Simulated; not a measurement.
Theory: DFT PBE, scalar-relativistic, plane waves, PAW. All cells share a 420 eV cutoff and Γ-centred k meshes spaced at most about 0.3 Å⁻¹ (about 0.25 or finer for metals, 2π included). No spin polarisation.

Temperature and zero-point effects are left out.

Two forms of AlCl5 were relaxed alike.

A.

```
CELL_PARAMETERS angstrom
3.39582 1.96058 3.26414
-3.39582 1.96058 3.26414
0.00000 -3.92116 3.26414
ATOMIC_POSITIONS crystal
Al 0.50000 0.50000 0.50000
Cl 0.50000 0.50000 0.00000
Cl 0.00000 0.50000 0.50000
Cl 0.50000 0.00000 0.50000
Cl 0.10058 0.10058 0.10058
Cl 0.89942 0.89942 0.89942
```

B.

```
CELL_PARAMETERS angstrom
7.84456 0.00000 0.00000
0.00000 7.84456 0.00000
0.00000 0.00000 5.23891
ATOMIC_POSITIONS crystal
Al 0.00000 0.00000 0.50000
Cl 0.27703 0.00000 0.50000
Cl 0.72297 0.00000 0.50000
Cl 0.00000 0.27703 0.50000
Cl 0.00000 0.72297 0.50000
Cl 0.50000 0.50000 0.50000
```

Question: Which would you expect to be lower, and how large is the difference?

Answer: A is lower, by 36 meV/atom. A has space group R-3m (No. 166), 21.7 Å³/atom and no gap on its mesh; B has space group P4/mmm (No. 123), 53.7 Å³/atom and no gap. Counting Cl atoms around Al (those within 1.25 times the shortest such distance or 1.15 times the sum of covalent radii), A has Al 6 and B has Al 4. A holds Cl–Cl pairs (shortest 1.97 Å); in B the shortest Cl–Cl distance is 3.07 Å. In A, Al is surrounded by 6 Cl at 2.55 Å; Cl on a site of symmetry 2/m is surrounded by 2 Al at 2.55 Å; Cl on a site of symmetry 3m is surrounded by 1 Cl at 1.97 Å. In B, Al is surrounded by 4 Cl at 2.17 Å, 2 Al at 5.24 Å and 16 Cl at 5.55–5.67 Å; Cl on a site of symmetry m2m has 1 Al at 2.17 Å, 2 Cl at 3.07 Å, 1 Cl at 3.50 Å and 3 Cl at 4.29–4.35 Å; around Cl on a site of symmetry 4/mmm lie 8 Cl at 4.29 Å, 2 Cl at 5.24 Å and 4 Al at 5.55 Å (long contacts). Both come from invented guesses. The lowest form computed isn't among them: it has space group P-62m (No. 189), 36.8 Å³/atom and lies 95 meV/atom below the best shown.

Weakly bound directions are ill-defined at this level, which has no dispersion term (P4/mmm), and this can change margins and order among such cells. A magnetic state wasn't ruled out in cells without spin, among them R-3m, P4/mmm. Cells relaxed within their symmetry can be saddle points. Some structure types and database cells were kept out of the candidates from the start, so a known form may be missing.

The lower cell, A, is best read as an AlCl3 framework hosting Cl2. Its 1.97 Å pair is close to the bond length of free chlorine, and pairing two Cl atoms lets aluminium stay trivalent instead of reaching an inaccessible +5 state. In B no such bond forms: a planar AlCl4 unit and a separate Cl atom leave holes in the Cl 3p shell, consistent with the missing gap. That A wins by only 36 meV/atom probably reflects the cost of its framework, where the Al–Cl contacts of 2.55 Å are long for octahedral Al(III), while B keeps short, strong bonds in a planar geometry that Al(III) normally avoids in favour of a tetrahedron.

The absent gap in A is at odds with its closed-shell electron count. Probably the empty Cl2 σ* level overlaps the chloride 3p band, an overlap that a semilocal functional tends to exaggerate. The margin supports the bonding picture better than a firm order, and nothing here tests stability against separation into AlCl3 and Cl2.
